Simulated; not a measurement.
Level of theory: DFT PBE, scalar-relativistic, plane waves, PAW. Cutoff 420 eV, Γ-centred meshes of about 0.25 Å⁻¹ or finer for metals and 0.3 Å⁻¹ for insulators (2π included), Gaussian smearing. No spin polarisation.

All energies are static (0 K, no zero-point motion).

Compare these two cells of Sn3TeN4, each relaxed at this level.

A.

```xyz
8
Lattice="3.3915 0.0000 0.0000 0.0000 8.5188 0.0000 0.0000 0.0000 5.1416" Properties=species:S:1:pos:R:3 pbc="T T T"
Sn    0.0000    1.9385    0.1877
Sn    1.6957    0.0000    2.8328
Sn    0.0000    6.5803    0.1877
Te    1.6957    4.2594    1.9062
N     1.6957    1.6216    4.1226
N     0.0000    0.0000    1.5380
N     1.6957    6.8972    4.1226
N     0.0000    4.2594    0.5273
```

B.

```xyz
8
Lattice="4.8139 -4.2345 0.0000 4.8139 4.2345 0.0000 -4.0160 0.0000 4.9167" Properties=species:S:1:pos:R:3 pbc="T T T"
Sn    2.4069   -2.1172    0.0000
Sn    2.4069    2.1172    0.0000
Sn    4.8139    0.0000    0.0000
Te    2.8059    0.0000    2.4584
N     1.5622   -3.6705    3.5055
N     4.0496   -3.6705    1.4112
N     4.0496    3.6705    1.4112
N     1.5622    3.6705    3.5055
```

Question: Which would you expect to be lower, and how large is the difference?

Answer: B is lower, by 281 meV/atom. A has space group Pmm2 (No. 25), 18.6 Å³/atom and no gap on its mesh; B has space group C2/m (No. 12), 25.1 Å³/atom and no gap. Counting N or Te atoms around Sn (for each partner element, those within 1.25 times its shortest distance or 1.15 times the sum of covalent radii, where it is the nearest in units of that sum or under 1.3; the shortest distance is added where it is long for a bond; a slash parts the counts of unlike sites), A has Sn 4/6 and B has Sn 2/4 from 2.7 Å. B holds N–N pairs as short as in free N₂ molecules (shortest 1.13 Å); in A the shortest N–N distance is 3.24 Å. The lower one is the more open, so pressure narrows the difference. Even the lower one lies +0.29 eV/atom against the reference forms of the elements (uncorrected), so neither is stable at this level. In A, Sn on a site of symmetry m has 2 N at 2.11 Å, 2 N at 2.35–2.36 Å and 2 Te at 3.35 Å; around Te lie 2 N at 2.19 Å; N on a site of symmetry m has 3 Sn at 2.07–2.11 Å; 3 more sites not described. In B, Sn on a site of symmetry -1 has 2 N at 2.67 Å, 2 Sn at 3.21 Å and 2 Te at 3.27 Å; Te has 6 Sn at 3.17–3.27 Å; N is surrounded by 1 N at 1.13 Å and 1 Sn at 2.67 Å; 1 more site not described. Both come from trial cells of a structure search.

These runs have no spin–orbit coupling, which can matter for Te. The zero gap of Pmm2 may come from the functional, which often closes small gaps, or the cell may be a true semimetal. B has imaginary phonons (to 67i cm⁻¹ on its k mesh, which matters in a metal), so it may be a saddle point. Other cells relaxed within their symmetry can be saddle points.

The energy difference reflects a change of chemistry more than a choice between two packings of one nitride. In B the nitrogen has reverted to N₂, whose very strong triple bond outweighs the Sn–N and Te–N bonding kept in A. The molecules are only weakly held, with Sn–N contacts of 2.67 Å against 2.07–2.11 Å for the short bonds in A. What remains is a tin-rich telluride framework, with more valence electrons than Te can take up as telluride, which fits the absence of a gap.

In A, nitrogen is present as separate nitride-like anions, and the short Te–N contacts suggest that tellurium is bound as a partly oxidised centre, not as telluride. PBE tends to favour N₂ over nitrides, so the margin is probably overstated.

B is therefore better read as a snapshot of nitrogen loss than as a candidate nitride telluride. Its positive energy against the elements, despite intact N₂, probably reflects the cost of a tin–tellurium framework held open around the molecules.

Wall time of the runs, where recorded: PBE cell relaxation (2 runs, 8 atoms), 3.3 to 9 min each on one thread; PBE phonon run, 18 min on 3 threads. They ran on Arm Neoverse V1. Launch command of the longest: `dft run input.yaml --threads 3 --pin off --max-ram 7680MiB --backend cpu --events-out ev --progress --plain --runs-dir out`. The times give a sense of scale, and aren't a controlled comparison. The hosts were shared, and the program was a development build.
